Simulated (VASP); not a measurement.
# Si (Fd-3m) in VASP: a series of runs, part 2 of 2

VASP 6.6.1. The steps go on from the part before.

## 4. Single point, LDA

This run uses another cell than the first one, of 19.90 Å³/atom, 1.020 times its volume.

INCAR reads:

```
SYSTEM = Si
PREC     = Accurate       ! precision mode
ENCUT    = 500            ! plane-wave cutoff, eV
EDIFF    = 1E-6           ! SCF threshold, eV
ISMEAR   = -1             ! smearing method
SIGMA    = 0.05           ! smearing width, eV
LREAL    = .FALSE.        ! projectors in reciprocal space
LASPH    = .TRUE.         ! aspherical terms in the spheres
NELM     = 120            ! most SCF steps
ALGO     = Normal         ! electronic algorithm
ISIF     = 2              ! what is computed and relaxed
LWAVE    = .FALSE.        ! write WAVECAR
LCHARG   = .TRUE.         ! write CHGCAR
GGA      = CA             ! functional
LELF     = .TRUE.         ! ELF
LVHAR    = .TRUE.       
NBANDS   = 11             ! bands
GGA_COMPAT= .FALSE.
```

KPOINTS reads:

```
regular mesh
0
G
  8 8 8
  0 0 0
```

POSCAR reads:

```
Si
1.0
    0.0000000000      2.7099080903      2.7099080903
    2.7099080903      0.0000000000      2.7099080903
    2.7099080903      2.7099080903      0.0000000000
Si
2
Direct
    1.0000000000      1.0000000000      1.0000000000
    0.2500000000      0.2500000000      0.2500000000
```

Potentials or basis: VASP PAW LDA potentials, release 64 (Si).

Launch:

```console
$ cat potpaw_LDA.64/Si/POTCAR > POTCAR
$ mpirun -np 1 vasp_std > vasp.out
```

OUTCAR:

```text
SYSTEM = Si
   PREC = Accurate
   ENCUT = 500
   EDIFF = 1E-6
   ISMEAR = -1
   LREAL = .FALSE.
   LASPH = .TRUE.
   NELM = 120
   ISIF = 2
   GGA = CA

 ion  position               nearest neighbor table
   1  0.000  0.000  0.000-   2 2.35   2 2.35   2 2.35   2 2.35
   2  0.250  0.250  0.250-   1 2.35   1 2.35   1 2.35   1 2.35

  LATTYP: Found a face centered cubic cell.
 ALAT       =     5.4198161806

  Lattice vectors:

 A1 = (   0.0000000000,   2.7099080903,   2.7099080903)
 A2 = (   2.7099080903,   0.0000000000,   2.7099080903)
 A3 = (   2.7099080903,   2.7099080903,   0.0000000000)

Analysis of symmetry for initial positions (statically):
=====================================================================
 Subroutine PRICEL returns:
 Original cell was already a primitive cell.

 Routine SETGRP: Setting up the symmetry group for a
 face centered cubic supercell.

 Subroutine GETGRP returns: Found 48 space group operations
 (whereof 24 operations were pure point group operations)
 out of a pool of 48 trial point group operations.

The static configuration has the point symmetry T_d .
 The point group associated with its full space group is O_h .

Analysis of symmetry for dynamics (positions and initial velocities):
=====================================================================
 Subroutine PRICEL returns:
 Original cell was already a primitive cell.

 Routine SETGRP: Setting up the symmetry group for a
 face centered cubic supercell.

 Subroutine GETGRP returns: Found 48 space group operations
 (whereof 24 operations were pure point group operations)
 out of a pool of 48 trial point group operations.

The dynamic configuration has the point symmetry T_d .
 The point group associated with its full space group is O_h .

 Subroutine INISYM returns: Found 48 space group operations
 (whereof 24 operations are pure point group operations),
 and found     1 'primitive' translations

----------------------------------------------------------------------------------------

                                     Primitive cell

  volume of cell :      39.8010

  direct lattice vectors                    reciprocal lattice vectors
     0.000000000  2.709908090  2.709908090    -0.184508103  0.184508103  0.184508103
     2.709908090  0.000000000  2.709908090     0.184508103 -0.184508103  0.184508103
     2.709908090  2.709908090  0.000000000     0.184508103  0.184508103 -0.184508103

  length of vectors
     3.832388774  3.832388774  3.832388774     0.319577408  0.319577408  0.319577408

  position of ions in fractional coordinates (direct lattice)
     0.000000000  0.000000000  0.000000000
     0.250000000  0.250000000  0.250000000

  ion indices of the primitive-cell ions
   primitive index   ion index
                 1           1
                 2           2

----------------------------------------------------------------------------------------

 KPOINTS: regular mesh

Automatic generation of k-mesh.
 Grid dimensions read from file:
 generate k-points for:    8    8    8

 Generating k-lattice:

  Cartesian coordinates                     Fractional coordinates (reciprocal lattice)
    -0.023063513  0.023063513  0.023063513     0.125000000  0.000000000  0.000000000
     0.023063513 -0.023063513  0.023063513     0.000000000  0.125000000  0.000000000
     0.023063513  0.023063513 -0.023063513     0.000000000  0.000000000  0.125000000

  Length of vectors
     0.039947176  0.039947176  0.039947176

  Shift w.r.t. Gamma in fractional coordinates (k-lattice)
     0.000000000  0.000000000  0.000000000

 Subroutine IBZKPT returns following result:
 ===========================================

 Found     29 irreducible k-points:

 Following reciprocal coordinates:
            Coordinates               Weight
  0.000000  0.000000  0.000000      1.000000
  0.125000  0.000000  0.000000      8.000000
  0.250000  0.000000  0.000000      8.000000
  0.375000  0.000000  0.000000      8.000000
  0.500000  0.000000  0.000000      4.000000
  0.125000  0.125000  0.000000      6.000000
[... 16 lines left out ...]
  0.500000  0.250000  0.125000     48.000000
 -0.375000  0.250000  0.125000     24.000000
 [... further k-points ...]
   k-points           NKPTS =     29   k-points in BZ     NKDIM =     29   number of bands    NBANDS=     11
   number of dos      NEDOS =    301   number of ions     NIONS =      2
   total plane-waves  NPLWV =  21952
   dimension x,y,z NGX =    28 NGY =   28 NGZ =   28
   dimension x,y,z NGXF=    56 NGYF=   56 NGZF=   56
   ions per type =               2
   NGX,Y,Z   is equivalent  to a cutoff of  12.15, 12.15, 12.15 a.u.
   NGXF,Y,Z  is equivalent  to a cutoff of  24.29, 24.29, 24.29 a.u.
 SYSTEM =  Si
   PREC   = accura    normal or accurate (medium, high low for compatibility)
   ISTART =      0    job   : 0-new  1-cont  2-samecut
   ICHARG =      2    charge: 1-file 2-atom 10-const
   ISPIN  =      1    spin polarized calculation?
   LNONCOLLINEAR =      F non collinear calculations
   LSORBIT =      F    spin-orbit coupling
   LASPH  =      T    aspherical Exc in radial PAW
   ENCUT  =  500.0 eV  36.75 Ry    6.06 a.u.   6.99  6.99  6.99*2*pi/ulx,y,z
   NELM   =    120;   NELMIN=  2; NELMDL= -5     # of ELM steps
   EDIFF  = 0.1E-05   stopping-criterion for ELM
   LREAL  =      F    real-space projection
   EDIFFG = 0.1E-04   stopping-criterion for IOM
   NSW    =      0    number of steps for IOM
   IBRION =     -1    ionic relax: 0-MD 1-quasi-New 2-CG
   NFREE  =      0    steps in history (QN), initial steepest desc. (CG)
   ISIF   =      2    stress and relaxation
   ISYM   =      2    0-nonsym 1-usesym 2-fastsym
   POTIM  = 0.5000    time-step for ionic-motion
   TEBEG  =    0.0;   TEEND  =   0.0 temperature during run
   PSTRESS=    0.0 pullay stress
   NELECT =       8.0000    total number of electrons
   NUPDOWN=      -1.0000    fix difference up-down
   EMIN   =  10.00;   EMAX   =-10.00  energy-range for DOS
   EFERMI =   0.00;   METHOD = LEGACY
   ISMEAR =    -1;   SIGMA  =   0.05  broadening in eV -4-tet -1-fermi 0-gaus
   EFERMI_NEDOS =   21; number of points for ismear=-14 and -15
   IALGO  =     38    algorithm
   IMIX   =      4    mixing-type and parameters
     AMIX     =   0.40;   BMIX     =  1.00
     AMIX_MAG =   1.60;   BMIX_MAG =  1.00
  volume/ion in A,a.u.               =      19.90       134.30
  Fermi-wavevector in a.u.,A,eV,Ry     =   0.958974  1.812199 12.512347  0.919632
  Thomas-Fermi vector in A             =   2.088129
   LORBIT       =      0    0 simple, 1 ext, 2 COOP (PROOUT), +10 PAW based schemes
   GGA     = CA    functional components
   LHFCALC =     F    Hartree Fock is set to
   AEXX    =    0.0000 exact exchange contribution
   IVDW    =     0    specifies the selected vdW correction
   LEPSILON=     F    determine dielectric tensor
   LRPA    =     F    only Hartree local field effects (RPA)
 non-spin polarized calculation
  energy-cutoff  :      500.00
  volume of cell :       39.80
 maximum number of plane-waves:      1036
   NGX = 13   NGY = 13   NGZ = 13

 number of electron       8.0000001 magnetization

 Free energy of the ion-electron system (eV)
  ---------------------------------------------------
  ext. energy  EPLUGINS =         0.00000000
  ---------------------------------------------------
  free energy    TOTEN  =       -11.91454442 eV

  energy without entropy =      -11.91447077  energy(sigma->0) =      -11.91450760

 E-fermi :   6.0642     XC(G=0):  -9.6278

 val. band max:        5.8329235527   @ k =   0.0000   0.0000   0.0000
 cond. band min:       6.3377682741   @ k =   0.3750   0.3750   0.0000
 fundamental gap:      0.5048447214
 Fermi energy:         6.0641582884

 k-point     1 :       0.0000    0.0000    0.0000
  band No.  band energies     occupation
      1      -6.1659      2.00000
      2       5.8329      1.98058
      3       5.8329      1.98058
      4       5.8329      1.98058
      5       8.3589      0.00000
      6       8.3589      0.00000
      7       8.3589      0.00000
      8       9.1109      0.00000
      9      13.5347      0.00000
     10      13.5629      0.00000
     11      13.5629      0.00000
[... 309 lines left out ...]
 k-point    24 :      -0.3750    0.2500    0.1250
  band No.  band energies     occupation
      1      -3.2719      2.00000
      2      -0.9874      2.00000
      3       2.3447      2.00000
      4       3.6530      2.00000
      5       8.8318      0.00000
      6       8.8788      0.00000
      7      11.6952      0.00000
      8      12.8750      0.00000
      9      13.1573      0.00000
     10      16.3316      0.00000
     11      17.4558      0.00000

 [... further k-points ...]
[... 5 lines left out ...]
  --------------------------------------------------------------------------------------
  -------------------------------------------------------------------------------------
  Total       -0.2204749     -0.2204749     -0.2204749     -0.0000000     -0.0000000     -0.0000000
  in kB       -8.8751584     -8.8751584     -8.8751584     -0.0000000     -0.0000000     -0.0000000
  external PRESSURE =      -8.8751584 kB  Pullay stress =       0.0000000 kB

 VOLUME and BASIS-vectors are now :
 -----------------------------------------------------------------------------
  energy-cutoff  :      500.00
  volume of cell :       39.80
      direct lattice vectors                 reciprocal lattice vectors
     0.000000000  2.709908090  2.709908090    -0.184508103  0.184508103  0.184508103
     2.709908090  0.000000000  2.709908090     0.184508103 -0.184508103  0.184508103
     2.709908090  2.709908090  0.000000000     0.184508103  0.184508103 -0.184508103

 POSITION                                       TOTAL-FORCE (eV/Angst)
 -----------------------------------------------------------------------------------
      0.00000      0.00000      0.00000         0.000000      0.000000      0.000000
      1.35495      1.35495      1.35495        -0.000000     -0.000000     -0.000000
 -----------------------------------------------------------------------------------
    total drift:                                0.000000      0.000000     -0.000000

  FREE ENERGIE OF THE ION-ELECTRON SYSTEM (eV)
  ---------------------------------------------------
  free  energy   TOTEN  =       -11.9145444216 eV

  energy  without entropy=      -11.9144707720  energy(sigma->0) =      -11.91450760
```

It took 16 s on 1 thread of AMD EPYC, shared host; peak memory 0.1 GiB.

Results:

```yaml
Free_energy: -11.9145 eV
Pressure: -0.9 GPa
Band_gap_on_the_k_mesh: 0.50 eV, indirect (least direct gap 2.53 eV)
```

A k mesh can miss the band edges. LDA gaps usually lie below the measured ones, often by a third to a half.

## 5. Relaxation of cell and atoms, LDA

This run uses another cell than the first one, of 19.70 Å³/atom, 1.010 times its volume.

INCAR reads:

```
PREC = Accurate
ENCUT = 500
EDIFF = 1E-7
ISMEAR = -1
SIGMA = 0.05
LREAL = F
LASPH = T
NELM = 120
ALGO = Normal
ISIF = 3
LWAVE = F
LCHARG = F
GGA = CA
IBRION = 2
NSW = 80
EDIFFG = -0.03
GGA_COMPAT = F
NELMIN = 4
```

KPOINTS reads:

```
regular mesh
0
Gamma
  8 8 8
```

POSCAR reads:

```
Si
1.0
    0.0000000000      2.7009348190      2.7009348190
    2.7009348190      0.0000000000      2.7009348190
    2.7009348190      2.7009348190      0.0000000000
Si
2
Direct
    1.0000000000      1.0000000000      1.0000000000
    0.2500000000      0.2500000000      0.2500000000
```

Launch:

```console
$ cat potpaw_LDA.64/Si/POTCAR > POTCAR
$ mpirun -np 1 vasp_std > vasp.out
```

Wall time 13 s (1 thread of AMD EPYC, shared host); peak memory 0.1 GiB.

The run converged. Its results:

```
Free energy             : -11.9155 eV
Pressure after relaxing : 0.1 GPa
Band gap on the k mesh  : 0.49 eV, indirect (least direct gap 2.53 eV)
```

Final structure:
```cif
data_structure
_symmetry_space_group_name_H-M 'P 1'
_symmetry_Int_Tables_number 1
_cell_length_a 3.8197
_cell_length_b 3.8197
_cell_length_c 3.8197
_cell_angle_alpha 60.000
_cell_angle_beta 60.000
_cell_angle_gamma 60.000
_cell_volume 39.41
loop_
_atom_site_label
_atom_site_type_symbol
_atom_site_fract_x
_atom_site_fract_y
_atom_site_fract_z
_atom_site_occupancy
Si1 Si 0.00000 0.00000 0.00000 1
Si2 Si 0.25000 0.25000 0.25000 1
```

Levels at points of the mesh, in eV from the valence-band top:
```csv
k point,band 1,band 2,band 3,band 4,band 5,band 6,band 7,band 8
"(0.00, 0.00, 0.00)",-12.07,0.00,0.00,0.00,2.53,2.53,2.53,3.39
"(0.50, 0.00, 0.00)",-9.69,-7.07,-1.21,-1.21,1.49,3.28,3.28,7.54
"(0.50, 0.50, 0.00)",-7.87,-7.87,-2.90,-2.90,0.57,0.57,10.11,10.11
```

Caveat: the relaxation stopped at its first step, so nothing moved.

## 6. Overview

```tsv
task	cell	gap on the mesh (eV)	pressure (GPa)
single point	a = 3.807 Å, angles 60.0°, 2 atoms	0.47	1.1
single point	a = 3.820 Å, angles 60.0°, 2 atoms	0.49	0.1
single point	a = 3.832 Å, angles 60.0°, 2 atoms	0.50	-0.9
relaxation of cell and atoms	relaxed from a = 3.820 Å, angles 60.0°, 2 atoms	0.49	0.1
```

Alike in all rows: level LDA; potentials or basis VASP PAW LDA potentials, release 64 (Si); no spin polarisation; k mesh 8 × 8 × 8; cutoff (eV) 500; smearing fermi-dirac 0.05 eV.

Caveats: the relaxation stopped at its first step, so nothing moved (some runs).

Absolute energies hang on the potentials; compare differences alone.
